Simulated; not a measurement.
Property card for Sm4P

All numbers below come from DFT PBE, scalar-relativistic, plane waves, PAW, and for the lanthanide a 4f-in-core norm-conserving potential.

Settings: cutoff 690 eV, Γ-centred mesh 12×12×12 on the computed 5-atom cell, Gaussian smearing of 0.10 eV; no spin polarisation.

The structure is relaxed at this level of theory with its symmetry kept, and needn't be the ground state of this composition.

```
Sm P
1.0
    -4.91985    4.91985    1.83019
     4.91985   -4.91985    1.83019
     4.91985    4.91985   -1.83019
Sm P
4 1
Direct
  0.50000 0.77373 0.27373
  0.50000 0.22627 0.72627
  0.77373 0.50000 0.27373
  0.22627 0.50000 0.72627
  0.50000 0.50000 0.00000
```

Q: Kohn–Sham band gap?

A: none (metal).

Q: Density of states at the Fermi level?

A: 9.5 states/eV per cell.

Spin-orbit coupling is left out, which matters for the bands of heavy elements.

Another cell of Sm4P relaxed alike, in I4/m, lies 0.41 eV/atom lower, so this cell isn't the stable form at this level.

The cell was found from a structure generator's guess, not taken from experiment.

The lanthanide is trivalent by construction, without f bands, f moments or other valences.

Wall times with 5 atoms in the input, where recorded: PBE single point, 5.8 min; PBE cell relaxation (2 runs), 9.3 to 16 min each. They ran on one thread of Intel Xeon at 2.7 GHz. This isn't a like-for-like benchmark. The hosts were shared, so the times are rough. The program was a development build.
